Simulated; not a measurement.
AlB2Sb3, ordered on the zincblende lattice (Imm2) with 6 atoms a cell: an output whose functional has been blanked. Cell and atoms come from a relaxation with r2SCAN.

```
CELL_PARAMETERS angstrom
-1.94710 5.90451 2.81246
1.94710 -5.90451 2.81246
1.94710 5.90451 -2.81246
ATOMIC_POSITIONS crystal
B 0.67343 0.00191 0.67151
Sb 0.45706 0.27349 0.18357
B 0.33040 0.00191 0.32849
Sb 0.08992 0.27349 0.81643
Al 0.00162 0.00162 0.00000
Sb 0.69757 0.19757 0.50000
```

```
scf.n_extra_bands = 5 over 27 filled bands (N_el = 54.0): the run solves 32 bands
Crystal: 6 atoms, lattice volume = 129.336 Å³
Basis set: ecut = 500 eV, 3281 PW (Γ), FFT grids on a1+a2, a2+a3, a3
Symmetry: 4 space group operations
Space group: Imm2 (ITA 44)
k-points: 95 of 512 (time reversal used)
preconditioner: auto → Resta (q_TF=auto, 2.359 Å⁻¹)  ε∞=4.6  [insulator: Δε(μ)=0.421 eV  ℏωp=16.0 eV]
SCF converged after 7 iterations
Free energy (F): -20349.409070 eV
Fermi energy:    9.204659 eV
--- Stress (GPa, compression-positive) ---
       -0.000134       0.000000       0.000000
        0.000000      -0.000154       0.000000
        0.000000       0.000000      -0.001873
  P = ⅓ Tr σ = -0.0007 GPa (-0.007 kbar)
--- Band table (eV; the first three rows and the last of 95) ---
  k-point 0: bands = […, 3.8517, 5.7331, 6.7582, 8.6819, 8.7094, 9.2047, 10.2846, 10.3826, 11.3925, 11.6556, …]
  k-point 1: bands = […, 4.0382, 5.0999, 6.0696, 7.8916, 8.1784, 8.4465, 11.1172, 11.2930, 11.5329, 11.9798, …]
  k-point 2: bands = […, 4.3683, 4.5574, 5.2605, 6.1904, 6.9899, 7.8590, 11.1743, 11.7090, 11.8394, 12.3013, …]
  k-point 94: bands = […, 5.3032, 5.3151, 5.7219, 6.7525, 7.6489, 8.9122, 9.6580, 10.0024, 11.1522, 11.9855, …]
```

bands.tsv, columns around the gap (it counts bands from 0):
```tsv
# k_distance	band_22	band_23	band_24	band_25	band_26	band_27	band_28	band_29	band_30
# fermi_ev = 9.204659
# [0, 0, 0] at k_distance = 0.000000
# [0.5, -0.5, 0.5] at k_distance = 0.532067
# [0.2771863625, -0.2771863625, 0.7228136375] at k_distance = 1.251073
# [-0.2771863625, 0.2771863625, 0.2771863625] at k_distance = 1.811323
# [0.306721354, 0.306721354, -0.306721354] at k_distance = 2.938092
# [0.693278646, -0.306721354, 0.306721354] at k_distance = 3.527435
# [0, 0.5, 0] at k_distance = 4.502101
# [0.25, 0.25, 0.25] at k_distance = 4.768134
# [0.5, 0, 0] at k_distance = 5.574869
# [0.40625, 0.40625, -0.40625] at k_distance = 6.013759
# [0.5386557292, -0.4613442708, 0.4613442708] at k_distance = 6.992280
# levels_relative_to = fermi_ev
0.000	-3.472	-2.446	-0.523	-0.495	0.000	1.080	1.178	2.188	2.451
0.532	-3.890	-3.483	-2.452	-1.556	-0.292	0.453	0.798	1.948	2.781
1.251	-4.161	-3.796	-3.509	-3.164	-2.262	0.609	1.072	1.451	1.586
1.811	-4.161	-3.796	-3.509	-3.164	-2.262	0.609	1.072	1.451	1.586
2.938	-3.145	-2.310	-1.849	-1.675	-0.684	0.450	0.842	1.905	2.417
3.527	-3.145	-2.310	-1.849	-1.675	-0.684	0.450	0.842	1.905	2.417
4.502	-4.866	-3.648	-3.506	-1.987	-1.816	0.995	2.713	2.974	3.087
4.768	-4.596	-3.431	-3.266	-2.413	-2.343	1.873	2.120	2.829	3.349
5.575	-2.997	-2.670	-2.597	-1.765	-0.816	0.792	1.456	2.372	2.788
6.014	-3.636	-2.458	-1.953	-1.770	-0.399	0.408	1.129	1.167	2.950
6.992	-3.838	-3.187	-2.344	-1.594	-0.311	0.434	0.875	1.722	2.939
```
In order the rows are Γ, X, F₀, Σ₀, Λ₀, G₀, R, W, S, G₀–X (0.51), G₀–X (0.80).

Q: Which functional gave these numbers?
A. LDA
B. r2SCAN0
C. PBE
D. r2SCAN

A: D. r2SCAN. The cutoff of 500 eV is the one that these potentials recommend for a meta-GGA. There is no exchange loop, so no exact exchange. The stress vanishes on a cell relaxed with r2SCAN. With r2SCAN the valence top lies at Γ and the conduction bottom at G₀–X (0.51 of the way from G₀), 0.41 eV higher; the smallest vertical gap, at G₀–X (0.80 of the way from G₀), is 0.74 eV. Within one family of functionals the choice rests on the size of the gap and stress, not on a line of the log.

Run as `dft run input.yaml --threads 4 --pin off --max-ram 6451MiB --backend cpu --events-out ev --progress --plain --runs-dir out`. It took 36 s on 4 threads of Intel(R) Xeon(R) Processor @ 2.50GHz (Skylake/Cascade Lake), with other jobs on the host, load about 0.9 per core; peak host memory 0.9 GiB.

Simulation only: spin-unpolarised, and no claim that this is the phase found in nature.

Spin-orbit coupling is left out, which matters wherever the heavy atoms make up the band edges.
